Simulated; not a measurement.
The cell is an ordered 8-atom cell of In2SbN on the zincblende lattice (P-4m2); cell and atoms were relaxed with r2SCAN. It is tetragonal, P-4m2 (No. 115); a = 4.158 Å, c = 10.941 Å in the conventional setting, 23.65 Å³ an atom. N is surrounded by 4 In at 2.23–2.32 Å; In is surrounded by 4 N at 2.23 Å; In is surrounded by 2 N at 2.32 Å and 2 Sb at 2.77 Å; Sb is surrounded by 4 In at 2.75–2.77 Å; In is surrounded by 4 Sb at 2.75 Å.

```
N In Sb
1.0
     4.15830    0.00000    0.00000
     0.00000    4.15830    0.00000
     0.00000    0.00000   10.94139
N In Sb
2 4 2
Direct
  0.50000 0.00000 0.07486
  0.00000 0.50000 0.92514
  0.50000 0.50000 0.00000
  0.00000 0.00000 0.83203
  0.50000 0.50000 0.50000
  0.00000 0.00000 0.16797
  0.50000 0.00000 0.66449
  0.00000 0.50000 0.33551
```

The questions ask for values computed with a PAW code on this geometry. (Calculated; non-magnetic; the phase may be known or hypothetical.)

Given (6×6×2 mesh): r2SCAN gives no gap: the lowest nominally empty band dips 0.06 eV below the top of the last filled one (its bottom at Γ, the top at Z–R (0.40 of the way from Z)), so the cell is a metal or semimetal at this level.

**Question.** What does PBE give for the gap (6×6×2 mesh)?

**Answer.** With PBE the bands overlap by 0.05 eV (counted from 1, band 46 peaks at Z–R (0.40 of the way from Z) and band 47 bottoms out at Γ): no gap.

**Question.** Estimate the gap with PBE+SOC on 6×6×2.

**Answer.** With PBE+SOC the bands overlap by 0.15 eV (counted from 1, band 92 peaks at Z and band 93 bottoms out at Z–R (0.67 of the way from Z)): no gap. Spin-orbit coupling itself accounts for -0.10 eV.

**Question.** What do these levels agree on?

**Answer.** No level opens a gap, but no hybrid is among them, and semilocal functionals can close a real gap.

Only the levels marked +SOC include spin-orbit coupling.

Where an edge lies off the special points, it is a point of the mesh or the k point where a search put PBE's edge or least direct gap, reused for the other functionals, whose own edges may lie a little apart; PBE's own value is read along its path and can be a few hundredths of an eV high.

Cost: 5 timed runs behind this (inputs of 8 atoms) took 12 s to 1.7 min of wall time each (median 50 s), on 4 threads of Arm Neoverse V2. For example: r2SCAN single point, 12 s; PBE band structure, 16 s; PBE relaxation, 76 s; r2SCAN relaxation, 1.7 min. Launch command: `dft run input.yaml --threads 4 --pin off --max-ram 6451MiB --backend cpu --events-out ev --progress --plain --runs-dir out`. The times give a sense of scale, and aren't a controlled comparison. The hosts were shared with other jobs. The program was a development build.
